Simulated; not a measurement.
**Structure search for CaSn2O5**

Level of theory: DFT PBE, scalar-relativistic, plane waves, PAW. All cells share a 420 eV cutoff and Γ-centred k meshes spaced at most about 0.3 Å⁻¹ (2π included). No spin polarisation.

Energies over the elements count from the elements' standard structures at the same level (O₂ as a molecule), with no fitted energy shifts. The references include grey tin.

All energies are static (0 K, no zero-point motion). Only the structures computed here compete, so a lower one can exist. Kohn–Sham gaps at this level usually fall short of measured ones.

Invented guesses were relaxed alike, and ends that match in structure were merged. ΔE counts from the first row. Coordination counts O atoms around Ca and Sn (those within 1.25 times the shortest such distance or 1.15 times the sum of covalent radii). The ends were matched against large subsets of the Crystallography Open Database and the Materials Project, so a missing match doesn't prove that a structure is unreported.

```json
{"#": "1", "reached from": "a cell proposed by chemical analogy", "type and space group": "Cmcm (No. 63)", "atoms": "16", "Å³/atom": "14.8", "coordination": "Ca 6, Sn 6", "ΔE (meV/atom)": "0", "gap on mesh (eV)": "1.54", "in databases": "matches a Materials Project cell"}
{"#": "2", "reached from": "a cell proposed by chemical analogy", "type and space group": "Pmmn (No. 59)", "atoms": "16", "Å³/atom": "14.6", "coordination": "Ca 8, Sn 5", "ΔE (meV/atom)": "117", "gap on mesh (eV)": "0.84", "in databases": "matches a Materials Project cell"}
{"#": "3", "reached from": "random cell", "type and space group": "P-62m (No. 189)", "atoms": "8", "Å³/atom": "14.2", "coordination": "Ca 6, Sn 5", "ΔE (meV/atom)": "190", "gap on mesh (eV)": "0.56", "in databases": "no match"}
```

The lowest: Space group Cmcm (No. 63), orthorhombic, a = 4.000 Å, b = 10.902 Å, c = 10.853 Å. Around Ca lie 4 O at 2.20–2.32 Å, 2 O at 2.47 Å and 6 Sn at 3.43–3.46 Å; Sn is surrounded by 6 O at 2.02–2.28 Å, 1 Sn at 3.18 Å and 3 Ca at 3.43–3.46 Å; O on a site of symmetry m has 2 Sn at 2.02–2.08 Å and 1 Ca at 2.20 Å; O on a site of symmetry m2m has 2 Sn at 2.16 Å and 2 Ca at 2.32 Å; around O on a second site of symmetry m lie 2 Sn at 2.12 Å, 1 Sn at 2.28 Å, 1 Ca at 2.47 Å and 2 O at 2.61 Å. Its energy over the elements is −1.943 eV/atom. A negative formation energy is needed for stability but isn't enough: competing phases decide. An observed structure of this formula, if there is one, may be missing.

Space group Cmcm (No. 63). a = 4.000 Å, b = 10.902 Å, c = 10.853 Å, α = 90.00°, β = 90.00°, γ = 90.00°
| atom | site | symmetry | x | y | z |
| --- | --- | --- | --- | --- | --- |
| Ca | 4c | m2m | 0.0000 | 0.1928 | 0.2500 |
| Sn | 8f | m.. | 0.5000 | 0.3682 | 0.4372 |
| O | 8f | m.. | 0.0000 | 0.0475 | 0.3908 |
| O | 4c | m2m | 0.5000 | 0.3012 | 0.2500 |
| O | 8f | m.. | 0.5000 | 0.1942 | 0.5533 |

The second: Space group Pmmn (No. 59), orthorhombic, a = 3.710 Å, b = 11.994 Å, c = 5.257 Å. Around Ca lie 8 O at 2.48–2.65 Å; Sn is surrounded by 1 O at 1.92 Å and 4 O at 2.05–2.15 Å; around O on a site of symmetry m lie 1 Sn at 1.92 Å and 2 Ca at 2.51 Å; O on a site of symmetry mm2 is surrounded by 2 Sn at 2.05 Å and 2 Ca at 2.48 Å; 1 more site not described. Counting O atoms around Ca and Sn, the first has Ca 6, Sn 6 and the second has Ca 8, Sn 5. Cells relaxed within their symmetry can be saddle points. Some candidate types were left out of the draw beforehand, so a known form may be missing.
